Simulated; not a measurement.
Method: DFT PBE, scalar-relativistic, plane waves, PAW. All cells share a 420 eV cutoff and Γ-centred k meshes spaced at most about 0.3 Å⁻¹ (about 0.25 or finer for metals, 2π included). No spin polarisation.

These are static total energies at zero pressure.

**Question.** Order these relaxed structures of Al2Ga3Sb3 by energy, lowest first, with the energy over the lowest of them.
A.

```
Al Ga Sb
1.0
     5.71807    0.00000    0.00000
     0.00000    5.71807    0.00000
     0.00000    0.00000    5.71807
Al Ga Sb
2 3 3
Direct
  0.50000 0.50000 0.50000
  0.00000 0.00000 0.00000
  0.00000 0.50000 0.50000
  0.50000 0.00000 0.50000
  0.50000 0.50000 0.00000
  0.50000 0.00000 0.00000
  0.00000 0.50000 0.00000
  0.00000 0.00000 0.50000
```

B.

```
Al Ga Sb
1.0
     4.39964    0.00000    0.00000
    -2.19982    3.81020    0.00000
     0.00000    0.00000   13.34625
Al Ga Sb
2 3 3
Direct
  0.00000 0.00000 0.18198
  0.33333 0.66667 0.45151
  0.66667 0.33333 0.72737
  0.00000 0.00000 0.75352
  0.33333 0.66667 0.89477
  0.33333 0.66667 0.24795
  0.66667 0.33333 0.51996
  0.00000 0.00000 0.97794
```

C.

```
Al Ga Sb
1.0
     7.76637    0.00000    0.00000
    -3.88319    6.72588    0.00000
     0.00000    0.00000    3.50484
Al Ga Sb
2 3 3
Direct
  0.33333 0.66667 0.00000
  0.66667 0.33333 0.00000
  0.78042 0.00000 0.00000
  0.21958 0.21958 0.00000
  0.00000 0.78042 0.00000
  0.40372 0.00000 0.50000
  0.59628 0.59628 0.50000
  0.00000 0.40372 0.50000
```

**Answer.** B (0 meV/atom), A (119 meV/atom), C (131 meV/atom). Forms: B P3m1; A Pm-3m; C P-62m. Counting Sb atoms around Al and Ga (those within 1.25 times the shortest such distance or 1.15 times the sum of covalent radii, 1.27 where that leaves under three; the shortest distance is added where it exceeds 1.18 times the sum of covalent radii; a slash parts the counts of unlike sites): B has Al 4, Ga 1/3; A has Al 6/12 from 4.0 Å, Ga 4; C has Al 6, Ga 6 from 3.2 Å. All come from invented guesses. The lowest form computed isn't among them: it has space group P-4m2 (No. 115), 29.2 Å³/atom and lies 17 meV/atom below the best shown.

The k mesh leaves some 4 meV/atom of noise in the energy of each metallic cell. Spin–orbit coupling, which can matter for Sb, is left out. Cells relaxed within their symmetry can be saddle points. Some candidate types were left out of the draw beforehand, so a known form may be missing.
